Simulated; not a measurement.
## Strain and the gap of BeS (zincblende)

BeS built on the zincblende prototype, relaxed with r2SCAN in a plane-wave code. It is cubic, F-43m (No. 216); conventional cell a = 4.869 Å, 14.43 Å³ an atom. Around Be lie 4 S at 2.11 Å; around S lie 4 Be at 2.11 Å.

The axes x, y and z are those of this cell:
```
CELL_PARAMETERS angstrom
0.00000 2.43431 2.43431
2.43431 0.00000 2.43431
2.43431 2.43431 0.00000
ATOMIC_POSITIONS crystal
Be 0.00000 0.00000 0.00000
S 0.25000 0.25000 0.25000
```

Unstrained: The PBE gap is indirect, 3.135 eV (Γ to X), below the direct gap of 5.617 eV at Γ–K (0.10 of the way from Γ). With r2SCAN the valence top lies at Γ and the conduction bottom at X, 3.589 eV higher; the smallest vertical gap, at Γ, is 6.234 eV. HSE06 gives an indirect gap of 4.085 eV, from Γ to X; the least direct gap is 6.804 eV at Γ–K (0.10 of the way from Γ). Meshes: PBE 10×10×10, r2SCAN 10×10×10, HSE06 6×6×6. Strains are changes of length per length. After each strain the atoms were relaxed again with r2SCAN within the symmetry that the strain leaves, so tilts or polar shifts that break it weren't tested; points keep the names that they have in the unstrained zone. Calculated for a static, non-magnetic cell.

Changes of the least gap in eV (an overlap counts as a negative gap):
```json
{"strain": "uniaxial -3.45 % along [111]", "volume change (%)": "-3.4", "space group": "R3m", "PBE": "-0.276", "r2SCAN": "-0.288", "HSE06": "-0.286", "energy rise, r2SCAN (meV/atom)": "12.1"}
{"strain": "epitaxial +4.16 % in the plane normal to [111], free normal strain -1.42 %", "volume change (%)": "+7.0", "space group": "R3m", "PBE": "-0.087", "r2SCAN": "-0.103", "HSE06": "-0.088", "energy rise, r2SCAN (meV/atom)": "33.8"}
{"strain": "biaxial +3.31 % in x and y, z held", "volume change (%)": "+6.7", "space group": "I-4m2", "PBE": "-0.115", "r2SCAN": "-0.125", "HSE06": "-0.121", "energy rise, r2SCAN (meV/atom)": "21.1"}
```

Uniaxial -3.45 % along [111], other directions held. HSE06: the gap goes from 4.085 to 3.799 eV (-0.286 eV); with r2SCAN the top three valence levels at Γ, degenerate before, become 1+2 from the top over 279 meV. Stress change with r2SCAN, compression positive: xx +3.70, yy +3.70, zz +3.70, xy +2.15, xz +2.15, yz +2.15 GPa.

Epitaxial +4.16 % in the plane normal to [111], free normal strain -1.42 %. HSE06: the gap goes from 4.085 to 3.997 eV (-0.088 eV); with r2SCAN the top three valence levels at Γ, degenerate before, become 1+2 from the top over 289 meV. Stress change with r2SCAN, compression positive: xx -5.59, yy -5.59, zz -5.59, xy +2.77, xz +2.77, yz +2.77 GPa.

Biaxial +3.31 % in x and y, z held. HSE06: the gap goes from 4.085 to 3.964 eV (-0.121 eV); with r2SCAN the top three valence levels at Γ, degenerate before, become 1+2 from the top over 160 meV. Stress change with r2SCAN, compression positive: xx -6.62, yy -6.62, zz -3.65 GPa.

The meshes of the hybrids are coarse, so their gaps aren't converged to the digits shown.

The splittings at Γ are without spin-orbit coupling, which regroups them where it is of like size or larger.

Wall times with 2 atoms in the input: PBE single point (4 runs), 0.82 to 1.9 s each; r2SCAN single point (4 runs), 1.9 to 4.3 s each; HSE06 single point (4 runs), 11 to 37 s each. They ran on 2 to 4 threads (processor not recorded). Launch command of the longest: `dft run input.yaml --threads 2 --pin off --max-ram 2211MiB --backend cpu --events-out ev --progress --plain --runs-dir out`. Each time covers all that its run computed. The program was a development build.
